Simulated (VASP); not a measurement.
# CdTe: deformation potentials

CdTe, F-43m (no. 216), 2 atoms in the cell. PBEsol, deformation potentials by finite strains; PAW potentials Te, Cd (PBE set).

Variation: hydrostatic, xx deformation; Step (strain; for the hydrostatic kind the relative change of volume): 0.01; Strains: hydrostatic, xx.

## Input

INCAR.step1:
```
PREC     = Accurate       # precision mode
ENCUT    = 360            # plane-wave cutoff, eV
EDIFF    = 1E-8           # SCF threshold, eV
LREAL    = F              # projectors in reciprocal space
LASPH    = T              # aspherical terms in the spheres
LWAVE    = F              # write WAVECAR
LCHARG   = F              # write CHGCAR
ALGO     = Normal         # electronic algorithm
NELM     = 100            # most SCF steps
ISMEAR   = 0              # smearing method
SIGMA    = 0.01           # smearing width, eV
EFERMI   = MIDGAP       
GGA      = PS             # functional
IBRION   = 2              # ionic algorithm
ISIF     = 3              # what is computed and relaxed
NSW      = 60             # ionic steps
EDIFFG   = -0.001         # ionic threshold
```

INCAR.step2, as INCAR.step1 but for:
```
- IBRION = 2
- ISIF = 3
- NSW = 60
- EDIFFG = -0.001
+ ISYM = 0
+ NBANDS = 17
```

INCAR.step3, as INCAR.step2 but for:
```
- ISYM = 0
+ ICORELEVEL = 1
```

INCAR.step5, as INCAR.step3 but for:
```
- ICORELEVEL = 1
- NBANDS = 17
+ IBRION = 2
+ ISIF = 2
+ NSW = 40
+ EDIFFG = -0.001
```

KPOINTS.step1:
```
k-points
0
Gamma
  8 8 8
```

KPOINTS.step2:
```
k-points
0
Gamma
  10 10 10
```

KPOINTS.step3:
```
k-points
0
Gamma
  6 6 6
```

KPOINTS_OPT:
```
Gamma, valence top, conduction bottom
3
Reciprocal
 0.0000000000  0.0000000000  0.0000000000 1
 0.0000000000  0.0000000000  0.0000000000 1
 0.0000000000  0.0000000000  0.0000000000 1
```

POSCAR.step1:
```
CdTe
1.0
    0.0000000000      3.2050000000      3.2050000000
    3.2050000000      0.0000000000      3.2050000000
    3.2050000000      3.2050000000      0.0000000000
Te Cd
1 1
Direct
    0.7500000000      0.7500000000      0.7500000000
    0.0000000000      0.0000000000      0.0000000000
```

POSCAR.step2:
```
Te Cd
 1.0000000000000000
    -0.0000000000000000    3.2408205422456229    3.2408205422456229
     3.2408205422456229    0.0000000000000000    3.2408205422456229
     3.2408205422456229    3.2408205422456229   -0.0000000000000000
 Te  Cd
   1   1
Direct
  0.7500000000000001  0.7500000000000001  0.7500000000000001
  0.0000000000000000  0.0000000000000000 -0.0000000000000000
```

POSCAR.step3:
```
Te Cd
 1.0000000000000000
    -0.0000000000000000    3.2300357916749669    3.2300357916749669
     3.2300357916749669    0.0000000000000000    3.2300357916749669
     3.2300357916749669    3.2300357916749669   -0.0000000000000000
 Te  Cd
   1   1
Direct
  0.7500000000000002  0.7500000000000002  0.7500000000000002
  0.0000000000000000  0.0000000000000000 -0.0000000000000000
```

POSCAR.step4:
```
Te Cd
 1.0000000000000000
    -0.0000000000000000    3.2516413019667567    3.2516413019667567
     3.2516413019667567    0.0000000000000000    3.2516413019667567
     3.2516413019667567    3.2516413019667567   -0.0000000000000000
 Te  Cd
   1   1
Direct
  0.7500000000000002  0.7500000000000002  0.7499999999999998
  0.0000000000000000  0.0000000000000000 -0.0000000000000000
```

POSCAR.step5:
```
Te Cd
 1.0000000000000000
     0.0000000000000000    3.2408205422456229    3.2408205422456229
     3.2084123368231667    0.0000000000000000    3.2408205422456229
     3.2084123368231667    3.2408205422456229    0.0000000000000000
 Te  Cd
   1   1
Direct
  0.7500000000000001  0.7500000000000001  0.7500000000000001
  0.0000000000000000  0.0000000000000000  0.0000000000000000
```

POSCAR.step6:
```
Te Cd
   1.00000000000000
     0.0000000000000000    3.2408205422456229    3.2408205422456229
     3.2084123368231667    0.0000000000000000    3.2408205422456229
     3.2084123368231667    3.2408205422456229    0.0000000000000000
  Te              Cd
     1     1
Direct
     0.7500000000000000    0.7500000000000000    0.7500000000000000
     0.0000000000000000    0.0000000000000000    0.0000000000000000
```

POSCAR.step7:
```
Te Cd
 1.0000000000000000
     0.0000000000000000    3.2408205422456229    3.2408205422456229
     3.2732287476680790    0.0000000000000000    3.2408205422456229
     3.2732287476680790    3.2408205422456229    0.0000000000000000
 Te  Cd
   1   1
Direct
  0.7500000000000001  0.7500000000000000  0.7500000000000001
  0.0000000000000000  0.0000000000000000 -0.0000000000000000
```

POSCAR.step8:
```
Te Cd
   1.00000000000000
     0.0000000000000000    3.2408205422456229    3.2408205422456229
     3.2732287476680790    0.0000000000000000    3.2408205422456229
     3.2732287476680790    3.2408205422456229    0.0000000000000000
  Te              Cd
     1     1
Direct
     0.7500000000000000    0.7500000000000000    0.7500000000000000
     0.0000000000000000    0.0000000000000000    0.0000000000000000
```

Commands (each step's output is kept before the next begins):
```
cat potpaw_PBE.64/Te/POTCAR potpaw_PBE.64/Cd/POTCAR > POTCAR
cp INCAR.step1 INCAR
cp KPOINTS.step1 KPOINTS
cp POSCAR.step1 POSCAR
mpirun -np 2 vasp_std > vasp.out
cp CONTCAR POSCAR
cp INCAR.step2 INCAR
cp KPOINTS.step2 KPOINTS
cp POSCAR.step2 POSCAR
mpirun -np 2 vasp_std > vasp.out
cp INCAR.step3 INCAR
cp KPOINTS.step3 KPOINTS
cp POSCAR.step3 POSCAR
mpirun -np 2 vasp_std > vasp.out
cp POSCAR.step4 POSCAR
mpirun -np 2 vasp_std > vasp.out
cp INCAR.step5 INCAR
cp POSCAR.step5 POSCAR
mpirun -np 2 vasp_std > vasp.out
cp INCAR.step3 INCAR
cp POSCAR.step6 POSCAR
mpirun -np 2 vasp_std > vasp.out
cp INCAR.step5 INCAR
cp POSCAR.step7 POSCAR
mpirun -np 2 vasp_std > vasp.out
cp INCAR.step3 INCAR
cp POSCAR.step8 POSCAR
mpirun -np 2 vasp_std > vasp.out
```

## Result

- Gap deformation potential per relative change of volume (eV): -2.96
- The same for the direct gap at Gamma per relative change of volume (eV): -2.96
- Gap deformation potential per strain xx, mean over the states that are equal without strain (eV): -2.97
- The same for the direct gap at Gamma per strain xx, mean over the states that are equal without strain (eV): -2.97

Shift of the valence top, mean over its states that are equal at rest, against the deepest core levels (eV):

| k point | per relative change of volume | per strain xx |
|---|---|---|
| 0.000 0.000 0.000 | -1.45 | -1.45 |

Shift of the conduction bottom, mean over its states that are equal at rest, against the deepest core levels (eV):

| k point | per relative change of volume | per strain xx |
|---|---|---|
| 0.000 0.000 0.000 | -4.41 | -4.42 |

Limits: Runs without spin-orbit coupling miss its shifts and splittings of the bands, which are large with heavy elements; shifts of single edges take the deepest core levels as the reference, which a strain moves a little too.

VASP 6.6.1 took 312 s on 2 cores (Intel Xeon Platinum 8375C @ 2.90GHz (Ice Lake)), a shared host.
